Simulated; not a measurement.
ZrS2 as a 2H monolayer: a single-point calculation in a plane-wave code (HSE06). The cell was relaxed with r2SCAN and then strained, so it isn't that functional's minimum.

Input file:
```yaml
crystal:
  lattice:
    - [3.5777757572, 0.0, 0.0]
    - [-1.7888878786, 3.0984446948, 0.0]
    - [0.0, 0.0, 30.9315500032]
  atoms:
    - { symbol: Zr, position: [0.3333333333, 0.6666666667, 0.2909650502] }
    - { symbol: S, position: [0.6666666667, 0.3333333333, 0.3414958677] }
    - { symbol: S, position: [0.6666666667, 0.3333333333, 0.2404342327] }
  periodic: [true, true, false]
kpoints:
  mp_grid: { grid: [6, 6, 1] }
  band_path:
    path:
      - [0.0, 0.0, 0.0]
      - [0.5, 0.0, 0.0]
      - [0.3333333333, 0.3333333333, 0.0]
      - [0.2, 0.2, 0.0]
      - [-0.119792, 0.239583, 0.0]
      - [0.0, 0.380208, 0.0]
    npoints: 1
hamiltonian:
  xc: hse06
scf:
  occupations: { method: fixed }
  n_extra_bands: 4
output:
  forces: true
  stress: true
  eigenvalues: true
  write_density: true
  write_potential: true
  elf: true
  volumetric_format: npy
```

Run as `dft run input.yaml --threads 4 --pin off --max-ram 5529MiB --backend cpu --events-out ev --progress --plain --runs-dir out`.

Problem. It ran on 4 threads of Arm Neoverse V1, on a shared host. About how long did it take, and how much host memory at the peak?

Solution. About 2 min, with a peak of 3.9 GiB.

Problem. What will the output look like, and what does it show?

Solution. Main lines of the log:
```
Functional definition: HSE06
Crystal: 3 atoms, lattice volume = 342.893 Å³
Basis set: ecut = 420 eV, 6601 PW (Γ)
Bands: 16, of which v1, the nominal top of the filled ones, is band 12 counted from 1 (11 counted from 0)
Symmetry: 12 space group operations
Space group: P-6m2 (ITA 187)
k-points: 7 of 36 (time reversal used)
Exchange kernel: α = 0.2500, screened, ω = 0.2079 Å⁻¹, Wigner–Seitz truncation, v(0) = 1046.2535 eV·Å³, q-mesh 6×6×1
preconditioner: auto → none  [insulator: Δε(μ)=2.063 eV  ℏωp=8.0 eV]
hybrid outer 1: dexx = +1.223e-2 eV, tail = 9.85e-6 eV
hybrid outer 2: dexx = +3.469e-7 eV, tail = 3.17e-9 eV, Δε = 8.06e-4 eV, ΔF = 2.47e-3 eV/Å
NSCF: frozen V_eff on 6 k-points
Free energy (F): -5995.675870 eV
Fermi energy:    -7.611198 eV
--- Forces (eV/Å), atoms counted from 1 ---
  atom   1  Zr      0.00000      0.00000      0.00000
  atom   2  S       0.00000      0.00000    -0.16090
  atom   3  S       0.00000      0.00000      0.16090
--- 2D stress c σ (N/m, compression-positive) ---
       -0.615035       0.000000       0.000000
        0.000000      -0.615035       0.000000
        0.000000       0.000000       0.000000
  P = ½ c Tr σ = -0.6150 N/m
```
Iteration counts and the last digits belong to this one run.

Levels at the listed points, from bands.tsv (eV from the Fermi energy, bands near the gap, counted from 0):
```tsv
# k_distance	band_7	band_8	band_9	band_10	band_11	band_12	band_13	band_14	band_15
# fermi_ev = -7.611198
# [0, 0, 0] at k_distance = 0.000000
# [0.5, 0, 0] at k_distance = 1.013926
# [0.3333333333, 0.3333333333, 0] at k_distance = 1.599316
# [0.2, 0.2, 0] at k_distance = 2.067628
# [-0.119792, 0.239583, 0] at k_distance = 2.679943
# [0, 0.380208, 0] at k_distance = 3.137768
# levels_relative_to = fermi_ev
0.000	-1.657	-1.657	-0.618	-0.618	-0.236	3.571	4.728	4.728	5.033
1.014	-3.064	-2.696	-2.011	-0.685	-0.328	1.889	5.187	5.599	5.957
1.599	-3.085	-2.698	-2.560	-1.537	-0.564	2.521	4.185	6.295	6.385
2.068	-2.851	-2.797	-1.785	-1.344	-0.095	1.975	4.980	5.370	5.390
2.680	-2.668	-1.728	-1.379	-1.330	0.057	2.599	4.790	4.795	5.177
3.138	-2.813	-2.771	-1.865	-0.804	-0.275	1.861	5.029	5.503	5.741
```
In order the rows are Γ, M, K, Γ–K (0.60), Γ–K (0.36), Γ–M (0.76).

Planar averages along the third cell vector, from rho_z.tsv and v_z.tsv (valence density with its augmentation; electrostatic potential energy of an electron):

| z (Å) | ρ (e/Å³) | v_es (eV) |
| --- | --- | --- |
| 3.58 | 0.0000 | 0.00 |
| 4.01 | 0.0000 | 0.00 |
| 4.58 | 0.0003 | 0.00 |
| 5.01 | 0.0010 | -0.02 |
| 5.44 | 0.0042 | -0.07 |
| 5.87 | 0.0167 | -0.29 |
| 6.44 | 0.0981 | -1.83 |
| 6.87 | 0.2579 | -6.77 |
| 7.30 | 0.3440 | -10.96 |
| 7.73 | 0.3926 | -11.97 |
| 8.31 | 0.4501 | -12.67 |
| 8.74 | 0.7257 | -19.68 |
| 9.16 | 0.7488 | -20.80 |
| 9.59 | 0.5131 | -14.16 |
| 10.17 | 0.3964 | -11.88 |
| 10.60 | 0.3533 | -11.36 |
| 11.03 | 0.2912 | -8.19 |
| 11.46 | 0.1290 | -2.52 |
| 12.03 | 0.0230 | -0.40 |
| 12.46 | 0.0058 | -0.10 |
| 12.89 | 0.0014 | -0.03 |
| 13.32 | 0.0004 | -0.01 |
| 13.89 | 0.0001 | 0.00 |
| 14.32 | 0.0000 | 0.00 |

The HSE06 gap is indirect, 1.80 eV (Γ–K (0.36 of the way from Γ) to Γ–M (0.76 of the way from Γ)), below the direct gap of 2.07 eV at Γ–K (0.60 of the way from Γ). Edges are sought over the mesh and the listed points. The mean in-plane stress at these positions is -0.6 N/m, compression counted positive. (The program warns that its thresholds are loose for a hybrid's stress.) The largest force is 0.16 eV/Å.

Simulation only: spin-unpolarised, and no claim that this is the phase found in nature.

The meshes of the hybrids are coarse, so their gaps aren't converged to the digits shown.
